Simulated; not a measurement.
What a change of settings does to a run on FeN

The structure comes from a relaxation in the same program, started in the rocksalt type. Whether it is a known phase or the ground state wasn't checked. The listed cell was then made from it by scaling, straining or moving an atom.

First run: DFT, PBE, all-electron PAW with datasets made for the crystal, scalar-relativistic.

Command: `dft run input.yaml --threads 1 --pin off --max-ram 3072MiB --backend cpu --events-out ev --progress --plain --runs-dir out` The run took about 40 s on 1 thread of a shared machine.

```yaml
crystal:
  lattice:
    - [0.0, 1.9876677171, 1.9876677171]
    - [1.9876677171, 0.0, 1.9876677171]
    - [1.9876677171, 1.9876677171, 0.0]
  atoms:
    - { symbol: Fe, position: [0.0, 0.0, 0.0], spin: 3.0 }
    - { symbol: "N", position: [0.5, 0.5, 0.5] }
magnetization:
  spin_polarized: true
kpoints:
  mp_grid: { grid: [14, 14, 14] }
scf:
  occupations: { method: fermi_dirac, width: 0.05 }
hamiltonian:
  xc: pbe
  pseudopotentials: { kind: all_electron, datasets: crystal }
output:
  forces: true
  stress: true
  eigenvalues: true
  efg: { contact_densities: true }
```

Result: converged; pressure 10.12 GPa; moment 1.51 μB; 10 SCF iterations.

The input is then changed:

```diff
@@ -21,3 +21,5 @@
   eigenvalues: true
   efg: { contact_densities: true }
+basis:
+  xc_grid: 3
```

Q: Predict the outcome of the changed run.

A: It converged; energy at zero smearing 0.0 meV/atom from the first run; pressure 10.12 GPa; moment 1.51 μB; 10 SCF iterations.

The results part of its log:

```
SCF 1 converged in 10 iterations: F = -36123.694864 eV  dr2 = 1.09e-9
  Residual-converged pass: ⟨swp⟩=2.6  Hψ=5711  notcnv=0  max |occ|·‖R‖ = 5.3e-6 eV (tolerance 5.3e-6 eV)  dr2=1.02e-9  dr2_m=4.99e-10  dr2_onsite=2.40e-9  max |Δocc| = 3.0e-11
  greatest PAW one-centre occupation: 0.999 electrons in one spin orbital (limit 2), on the Fe atom at site 0 (counted from 0), in its partial waves of l = 0
SCF converged after 10 iterations
Magnetization: 1.5054 μB (11.2527 up, 9.7473 down)
Absolute magnetization: 1.5224 μB (∫|ρ↑−ρ↓|)
Spin contamination: -0.0941 ħ² per cell (⟨S²⟩ above its minimum at these occupations)
Per-site moments (μB) at R_I (Å): [(1.2950455729050614, 0.81991293330375), (0.10625221675496878, 0.81991293330375)]
Free energy (F): -36123.694864 eV
Harris-Foulkes:  -36123.694864 eV  (|F-HF|=4.00e-10)
Internal energy: -36123.675740 eV  (E = F + TS)
E sigma→0 (E₀):  -36123.685302 eV
Entropy (-TS):   -0.019123 eV (-9.562 meV/atom)
Past the cutoff: the bands carry plane waves up to 1.75 times it, of which those up to 1.5 times it add -0.000257 eV an atom, each by itself; the spheres take 0.000107 eV an atom off the energy for waves past 1.75 times it
By the cutoff:   a pressure is off by up to 0.007 GPa (1.2 times the spheres' own share and the shells' term, over an atom's volume, and 0.004 GPa: a bound that held against runs at twice the plane waves)
Past the cutoffs: a stress includes 0.0037 GPa for waves and charges beyond them, in addition to the slope of what the spheres take
In the spheres:  the bands' charges fall short by 9.5e-7 e at most (sound up to 1e-3)
Fermi energy:    19.230875 eV
--- Per-component energies (eV) ---
  The terms above E_closure are by the made datasets' own strengths, without shells solved beside the bands.
--- Forces (eV/Å), atoms counted from 1 ---
  atom   1  Fe    -0.00000000     0.00000000    -0.00000000
  atom   2  N      0.00000000    -0.00000000    -0.00000000
  max |Σ_I F_I| component: 8.94e-30 eV/Å
--- Stress (GPa, compression-positive) ---
       10.115771       0.000000      -0.000000
       -0.000000      10.115771      -0.000000
       -0.000000       0.000000      10.115771
  P = ⅓ Tr σ = 10.1158 GPa (101.158 kbar)
--- PAW observables at the nuclei: V_zz in 10²¹ V/m², potentials from the cell's mean, atoms counted from 1 ---
  atom   1  Fe V_zz =    +0.000000   η = 0.0000   by run symmetry: forbidden
            electrostatic potential = -3212.620369 V   contact ρ = 100630.249467 e/Å³   contact ρ_s (e/Å³): all electrons +0.447493, valence +4.778034
  atom   2  N  V_zz =    -0.000000   η = 0.0000   by run symmetry: forbidden
            electrostatic potential = -523.374661 V   contact ρ = 1415.011811 e/Å³   contact ρ_s (e/Å³): all electrons +0.193615, valence +0.348297
--- Band table (eV; the first three rows and the last of 208) ---
  k-point 0 ↑: bands = ["-69.2370", "-35.2436", "-35.2436", "-35.2436", "0.6111", "16.0874", "16.0874", "16.0874", "17.0322", "17.0322", "17.5330", "17.5330", "17.5330", "26.1928"]
  k-point 1 ↑: bands = ["-69.2360", "-35.2514", "-35.2446", "-35.2446", "0.7188", "15.7205", "15.9494", "15.9494", "16.4608", "16.4608", "17.5701", "18.3533", "18.3533", "26.4735"]
  k-point 2 ↑: bands = ["-69.2333", "-35.2732", "-35.2471", "-35.2471", "1.0342", "14.7812", "15.2102", "15.2102", "16.4703", "16.4703", "17.6624", "19.4000", "19.4000", "27.1415"]
  k-point 103 ↓: bands = ["-67.6400", "-33.8263", "-33.8062", "-33.7723", "3.8902", "12.5636", "13.0866", "13.4753", "18.8019", "19.3472", "19.6703", "20.1826", "20.8437", "31.6523"]
```
